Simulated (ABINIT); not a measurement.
Runs of ABINIT 10.8.3 (patched build) on CrN. Symmetry: Pm-3m, No. 221, cubic system. The conventional cell has a = 2.606 Å, b = 2.606 Å, c = 2.606 Å, α = 90.00°, β = 90.00°, γ = 90.00°. Around Cr (site symmetry m-3m) lie 8 N at 2.26 Å. N (site symmetry m-3m) is surrounded by 8 Cr at 2.26 Å. The cell comes from a database or a generator and needn't be the stable form of this composition.

```tsv
potentials or basis	U	k mesh	cutoff (eV)	smearing	fine-grid cutoff	gap on the mesh (eV)	pressure (GPa)	moment (μB)
JTH PAW PBE v2.0	Cr d U = 6 eV	10 × 10 × 10	707	fermi-dirac 0.05 eV	1306.15 eV	none	14.6	(a)
JTH PAW PBE v2.0	Cr d U = 8 eV	10 × 10 × 10	707	fermi-dirac 0.05 eV	1306.15 eV	none	18.8	3.02
Unnamed-code PAW PBE default generated set, frozen core	Cr d U = 7 eV	7 × 7 × 7	435	gaussian 0.05 eV	870.764 eV	none	(b)	3.07
JTH PAW PBE v2.0	Cr d U = 2 eV	10 × 10 × 10	707	fermi-dirac 0.05 eV	1306.15 eV	none	-32.5	1.19
JTH PAW PBE v2.0	Cr d U = 0 eV	10 × 10 × 10	707	fermi-dirac 0.05 eV	1306.15 eV	none	-36.7	1.08
```

Alike in all rows: task single point; level PBEsol+U; spin collinear, ferromagnetic start; cell as given.

Problem. Estimate the missing entries.

Solution. (a) 3.01; (b) 19.0.

Caveats: the PAW data sets were made with another functional, which shifts forces and pressure a little; a cell with one magnetic atom can't hold antiferromagnetic order, which such compounds often take; the pressure on the cell as given is tens of GPa (some runs); the atomic spheres overlap (some runs).

A gap of «none» marks a metal or a gap under the smearing width.

Time and hardware: 5 timed runs behind this (PBEsol+U single point; inputs of 2 atoms) took 57 to 88 s of wall time each (median 66 s), on one thread of Arm Neoverse V2. Launch command: `abinit run.abi > log 2>&1`. The hosts were shared, so the times are rough.
